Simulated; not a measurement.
A plane-wave run on NaMgAs

The input, for the program (plane waves, PAW):

```yaml
crystal:
  lattice:
    - [4.422202, 0.0, 0.0]
    - [0.0, 4.422202, 0.0]
    - [0.0, 0.0, 7.261041]
  atoms:
    - { symbol: Mg, position: [0.0, 0.0, 0.0] }
    - { symbol: Mg, position: [0.5, 0.5, 0.0] }
    - { symbol: Na, position: [0.5, 0.0, 0.63839] }
    - { symbol: Na, position: [0.0, 0.5, 0.36161] }
    - { symbol: As, position: [0.5, 0.0, 0.22429] }
    - { symbol: As, position: [0.0, 0.5, 0.77571] }
  symmetry: { tolerance: 0.0003 }
kpoints:
  mp_grid: { grid: [6, 6, 4], shift: [0, 0, 0] }
  band_path:
    path:
      - [0.0, 0.0, 0.0]
      - [0.0, 0.5, 0.0]
      - [0.5, 0.5, 0.0]
      - [0.0, 0.0, 0.0]
      - [0.0, 0.0, 0.5]
      - [0.0, 0.5, 0.5]
      - [0.5, 0.5, 0.5]
      - [0.0, 0.0, 0.5]
      - [0.0, 0.5, 0.0]
      - [0.0, 0.5, 0.5]
      - [0.5, 0.5, 0.0]
    npoints: 6
magnetization:
  spin_polarized: false
scf:
  occupations: { method: cold, width: 0.0161 }
  lower_state_search: "off"
  max_iter: 200
hamiltonian:
  pseudopotentials: { kind: paw }
  xc: pbe
basis:
  ecutwfc: 420
  fft_grid_basis: typed
output:
  forces: true
  stress: true
  eigenvalues: true
  bader: true
  populations: true
  elf: true
  write_potential: true
  volumetric_format: npy
  dos:
    e_range: [-12, 8]
    de: 0.05
    projected: { site_lists: { As: [As], Mg: [Mg], Na: [Na] } }
checkpoint:
  read: saved_state
```

The run starts from an earlier solution of this cell. 

Output (shortened):

```
Pseudopotentials: kind: paw
Pseudopotential: Mg, paw, valence charge 10, recommended cutoff 420 eV (normal), Mg.paw
Pseudopotential: Na, paw, valence charge 9, recommended cutoff 420 eV (normal), Na.paw
Pseudopotential: As, paw, valence charge 15, recommended cutoff 420 eV (normal), As.paw
Functional definition: PBE
  exchange = pbe_x(kappa = kappa, mu = beta*pi^2/3)
  correlation = pbe_c(beta = beta)
Crystal: 6 atoms, lattice volume = 141.996 Å³
Basis set: ecut = 420 eV, 2801 PW (Γ), exchange–correlation on 60×60×100 points (8 copies of the dense FFT grid, shifted against one another)
Bands: 41, of which v1, the nominal top of the filled ones, is band 34 counted from 1 (33 counted from 0)
Symmetry: 16 space group operations
Space group: P4/nmm (ITA 129), of the structure as read, at distance tolerance 1.6e-3 Å
k-points: 30 of 144
Initial density: read from a saved state, or passed on in memory by an earlier SCF of this step, an earlier step, the calling program or the single point that the run made first
Functional: x = pbe(κ = 0.804, μ = 0.2195), c = pbe(β = 0.0667)
SCF iter   1: F=—  Δρ=8.42e-4  dr2=1.60e-3
SCF iter   2: F=—  S|Δr|=    0.00e0  Δρ=4.40e-4  dr2=3.40e-4
SCF iter   3: F=—  S|Δr|=    0.00e0  Δρ=1.19e-4  dr2=2.39e-5
SCF iter   4: F=—  S|Δr|=    0.00e0  Δρ=3.81e-5  dr2=2.93e-6
SCF iter   5: F=—  S|Δr|=    0.00e0  Δρ=1.06e-5  dr2=2.36e-7
SCF iter   6: F=-16536.5379 eV  S|Δr|=    0.00e0  Δρ=2.79e-6  dr2=1.06e-8
Free energy (F): -16536.5379 eV
Harris-Foulkes:  -16536.5379 eV  (|F-HF|=5.26e-9)
Internal energy: -16536.5379 eV  (E = F + TS)
E sigma→0 (E₀):  -16536.5379 eV
Fermi energy:    5.6455 eV
--- Per-component energies (eV) ---
  E_band       = -1684.8079
  E_kinetic    = 599.4224
  E_local      = -10008.6157  (includes V_loc(G=0)·N_el)
  E_nonlocal   = -920.1749
  E_hartree    = 4325.8089
  E_xc         = -295.0899
  E_vxc        = -334.5360  (∫ρ·V_xc dr)
  E_paw        = -4781.9493  (= ΣΔE_a)
  E_vpaw       = 327.4749  (= ΣTr[D̂ρ^β])
  E_aug_tail   =  0.0000  (compensation charges beyond the density's cutoff)
  E_ewald      = -5455.9394
  E_smearing   = 0.0000  (= −TS)
--- Forces (eV/Å), atoms counted from 1 ---
  atom   1  Mg     0.0000     0.0000     0.0000
  atom   2  Mg     0.0000     0.0000     0.0000
  atom   3  Na     0.0000     0.0000    -0.0535
  atom   4  Na     0.0000     0.0000     0.0535
  atom   5  As     0.0000     0.0000    -0.3663
  atom   6  As     0.0000     0.0000     0.3663
--- Stress (GPa, compression-positive) ---
       -0.7065       0.0000       0.0000
        0.0000      -0.7065       0.0000
        0.0000       0.0000      -1.1435
  P = ⅓ Tr σ = -0.8522 GPa (-8.522 kbar)
--- Bader charges: 6 sites ---
  site symbol  charge [e]  shift [e]
     0     Mg      1.4916     0.0002
     1     Mg      1.4916     0.0002
     2     Na      0.8086     0.0000
     3     Na      0.8086     0.0000
     4     As     -2.3002     0.0002
     5     As     -2.3002     0.0002
```

Origin: a known structure type with other elements, at an estimated volume, so it need not be a known compound.

Run time: the run behind this (6 atoms in its input) took 60 s of wall time on one thread (processor not recorded). The program was a development build.
